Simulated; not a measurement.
Computed with DFT PBE, scalar-relativistic, plane waves, PAW. Cutoff 420 eV, Γ-centred meshes of about 0.25 Å⁻¹ or finer for metals and 0.3 Å⁻¹ for insulators (2π included), Gaussian smearing. Collinear spin where magnetic atoms keep a moment.

These are static total energies at zero pressure.

Compare these two cells of Ca₂Ti₂N, each relaxed at this level.

A. (no moments) Space group P6_3/mmc (No. 194), hexagonal, a = 3.278 Å, c = 22.278 Å. Ca is surrounded by 7 Ca at 3.28–3.38 Å and 3 Ti at 3.46 Å; Ti has 3 N at 2.14 Å, 3 Ti at 2.74 Å, 6 Ti at 3.28 Å and 3 Ca at 3.46 Å; N has 6 Ti at 2.14 Å.

B. (ferromagnetic moments up to 0.8 μB) Space group P4/nmm (No. 129), tetragonal, a = 3.814 Å, c = 17.026 Å. Ca on its first site has 1 Ti at 3.18 Å, 4 Ti at 3.45 Å and 8 Ca at 3.81–3.92 Å; Ca on its second site has 5 Ti at 3.52–3.67 Å, 4 N at 3.56 Å and 8 Ca at 3.81–3.92 Å; around Ti on its first site lie 4 Ti at 2.89 Å, 1 Ca at 3.18 Å and 4 Ca at 3.45 Å; around Ti on its second site lie 4 N at 1.97 Å, 4 Ti at 2.88 Å and 5 Ca at 3.52–3.67 Å; N has 4 Ti at 1.97 Å, 4 N at 2.70 Å and 4 Ca at 3.56 Å.

Question: Which would you expect to be lower, and how large is the difference?

Answer: A is lower, by 63 meV/atom. A has space group P6_3/mmc (No. 194), 20.7 Å³/atom and no gap on its mesh; B has space group P4/nmm (No. 129), 24.8 Å³/atom and no gap. Counting Ca or Ti atoms around N (for each partner element, those within 1.25 times its shortest distance or 1.15 times the sum of covalent radii, where it is the nearest in units of that sum or under 1.3), A has N 6 and B has N 4. Their magnetic states differ too. The denser one is the lower, and pressure would at first widen the difference. Both come from trial cells of a structure search, whose lowest cell (P-3m1, 20.8 Å³/atom) lies 11 meV/atom below the lower of the two.

Another magnetic order may lie lower. Trial moments fell under 0.15 μB along the way in P6_3/mmc; another start might hold them. Cells relaxed within their symmetry can be saddle points. Some structure types and database cells were kept out of the candidates from the start, so a known form may be missing.

Timing: 4 of the runs behind this (PBE cell relaxation; inputs of 5 to 10 atoms) needed 54 s to 7.7 min of wall time each, on one thread of Arm Neoverse V2 or Intel Xeon Platinum 8259CL (Skylake/Cascade Lake). Launch command: `dft run input.yaml --threads 1 --pin off --max-ram 2560MiB --backend cpu --events-out ev --progress --plain --runs-dir out`. The hosts were shared with other jobs. The program was a development build.
